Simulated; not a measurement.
The system is TePd.

```
CELL_PARAMETERS angstrom
3.63109 0.00000 0.00000
0.00000 3.63109 0.00000
0.00000 0.00000 3.63109
ATOMIC_POSITIONS crystal
Pd 0.00000 0.00000 0.00000
Te 0.50000 0.50000 0.50000
```

Measurements of this composition are mostly on another form, of space group No. 194.

Base run:

```yaml
Program: an electronic-structure code
Functional: LDA
Potentials_or_basis: built-in PAW
Cutoff: "420 eV (not typed: the program's choice for these potentials)"
k_mesh: 7 × 7 × 7
Occupations: fermi-dirac, width 0.05 eV
Spin: no spin polarisation
Hubbard_terms: Pd d U = 5 eV
```

Its results: band gap on the k mesh none (metal or under the smearing width); pressure -16.0 GPa.

Question: The run is repeated on the same cell with these changes: hubbard terms from Pd d U = 5 eV to Pd d U = 1 eV. What comes out?

Answer: Band gap on the k mesh none (metal or under the smearing width); pressure -16.6 GPa.

Caveats: U without spin polarisation on a metal has little footing; the PAW data sets come from PBE, with cores solved anew for the run's functional, which leaves a small shift of forces and pressure; the U is typed as a test and isn't derived for this compound; the density of states is complete only up to the lowest level of the last band computed.

Cost: of two timed runs behind this (inputs of 2 atoms), the shorter needed 3.4 s of wall time and the longer 4.1 s, on 2 threads of Intel Xeon Platinum 8259CL (Skylake/Cascade Lake). Launch command: `dft run input.yaml --threads 2 --pin off --max-ram 5632MiB --backend cpu --events-out ev --progress --plain --runs-dir out`. The hosts were shared with other jobs. The program was a development build.
